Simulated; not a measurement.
## SnO under strain — electric field gradients

The cell is an entry of the Crystallography Open Database (COD), relaxed with PBE at fixed cell and then changed (z stretched by 1 %, ions relaxed).

```
Sn O
1.0
     2.50000   -2.86000    0.00000
     2.50000    2.86000    0.00000
     0.00000    0.00000   11.23120
Sn O
4 4
Cartesian
  0.0000 0.0000 -0.1704
  0.0000 0.0000 5.4452
  2.5000 0.0007 3.0567
  2.5000 -0.0007 8.6723
  3.7499 -1.4300 4.2510
  1.2501 1.4300 9.8666
  1.2501 -1.4300 4.2510
  3.7499 1.4300 9.8666
```

Sites (sets of like atoms) are named by element and the number of their first atom in this list.

Level of theory: DFT, PBE, plane waves and PAW, scalar-relativistic, 420 eV cutoff, Γ-centred 8×8×3 k-points, Fermi–Dirac smearing 0.02 eV.

C_Q = eQV_zz/h, which is 24.18 MHz for Q = 1 b and V_zz = 10²¹ V/m²; η = (V_xx − V_yy)/V_zz.

17O: I = 5/2, Q = -25.58 mb. Nuclear quadrupole moments: year-2017 set (Pyykkö).

Q: What field gradients does the calculation give at each kind of site?

A: 

```csv
site,atoms (order as listed),first shell,V_zz (10²¹ V/m²),η,C_Q (MHz)
Sn,"1, 2, 3, 4",4 O at 2.24 Å,-18.51,0.31,–
O,"5, 6, 7, 8",4 Sn at 2.24 Å,-5.05,0.41,3.12
```

At Sn V_zz points towards the open side of its shell (within 1°).

Sn has no stable isotope with a ground-state quadrupole moment in the table, so no C_Q is given.

Without spin–orbit coupling (the program notes it for Sn) the gradients can shift by some per cent, and by up to a factor of two, as the program warns. The database positions were far from equilibrium, so the relaxed structure may not be the compound's real one.

Cost: the run behind this (8 atoms in its input) took 52 s of wall time on one thread of Intel Xeon 6975P-C (Granite Rapids), with a peak memory of 0.6 GiB. The command was `dft run input.yaml --threads 1 --pin off --max-ram 3072MiB --backend cpu --events-out ev --progress --plain --runs-dir out`. The host was shared with other jobs. The program was a development build.
